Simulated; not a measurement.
A crystal relaxed with r2SCAN in a plane-wave code has space group Pm-3m (No. 221) and a = 4.076 Å.

| atom | site | x | y | z |
| --- | --- | --- | --- | --- |
| Pb | 1a | 0.0000 | 0.0000 | 0.0000 |
| Sn | 1b | 0.5000 | 0.5000 | 0.5000 |
| Xx | 3c | 0.5000 | 0.5000 | 0.0000 |

The r2SCAN gap is indirect, 2.22 eV (M to Γ), below the direct gap of 3.33 eV at Γ. HSE06 gives an indirect gap of 3.14 eV, from X to Γ; the least direct gap is 4.15 eV at X. PBE gives an indirect gap of 1.48 eV, from M to Γ; the least direct gap is 2.56 eV at Γ. Meshes: r2SCAN 6×6×6, HSE06 4×4×4, PBE 6×6×6. r2SCAN's ε∞ is 5.6 in all directions.

Task: Which element is Xx?
A. S
B. Te
C. Se
D. O

Result: D. Xx is O: PbSnO₃ in the cubic perovskite structure. Around Pb lie 12 O at 2.88 Å; around Sn lie 6 O at 2.04 Å; around O lie 2 Sn at 2.04 Å and 4 Pb at 2.88 Å.

No spin polarisation and no zero-point or thermal motion; the cell was built from a prototype and may be hypothetical.

Spin-orbit coupling is left out; in compounds of Pb, Bi, Tl or Hg it can lower a gap by up to about 1 eV, split its edges or invert the bands.

The meshes of the hybrids are coarse, so their gaps aren't converged to the digits shown.

Time and hardware: 8 timed runs behind this (inputs of 5 atoms) took 2.5 to 78 s of wall time each (median 15 s), on 2 threads of AMD EPYC 7R13 (Zen 3), plus one NVIDIA H100 GPU for 2 of the runs. The hosts were shared with other jobs. The program was a development build.
